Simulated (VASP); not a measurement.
CuF2:

```
CELL_PARAMETERS angstrom
2.59395 -1.59014 0.00000
2.59395 1.59014 0.00000
-0.00255 0.00000 3.65801
ATOMIC_POSITIONS crystal
Cu 0.00000 0.00000 0.00000
F 0.68790 0.68790 0.28890
F 0.31210 0.31210 0.71110
```

The cell comes from a database or a generator and needn't be the stable form of this composition.

Base run:

| Item | Value |
| --- | --- |
| Program | VASP 6.6.1 |
| Functional | PBEsol |
| Potentials or basis | VASP PAW PBE potentials, release 64 (Cu, F) |
| Cutoff | 520 eV |
| k mesh | 7 × 7 × 5 |
| Occupations | gaussian, width 0.05 eV |
| Spin | collinear spin, ferromagnetic start |
| Starting moments | [0.6, 0.0, 0.0] μB |
| Fixed moment | 2 μB |
| Hubbard terms | Cu d U = 8 eV |

Its results: pressure 14.8 GPa; net moment 2.00 μB per cell; site moments Cu +1.14; F +0.33 μB; largest force 0.554 eV/Å.

Task: The run is repeated on the same cell with these changes: fixed moment from 2 μB to none. What comes out?

Result: Pressure -1.8 GPa; net moment 1.00 μB per cell; site moments Cu +0.86; F +0.07 μB; largest force 2.105 eV/Å.

Caveats: the PAW data sets were made with another functional, which shifts forces and pressure a little; a cell with one magnetic atom can't hold antiferromagnetic order, which such compounds often take; the moment is held away from its start (some runs); the total moment is fixed, so each spin has its own Fermi level (some runs).

Of two timed runs behind this (PBEsol+U single point; inputs of 3 atoms), the shorter needed 48 s of wall time and the longer 58 s, on one MPI rank of Intel Xeon 6975P-C (Granite Rapids). Launch command: `mpirun -np 1 vasp_std > vasp.out`. The hosts were shared with other jobs.
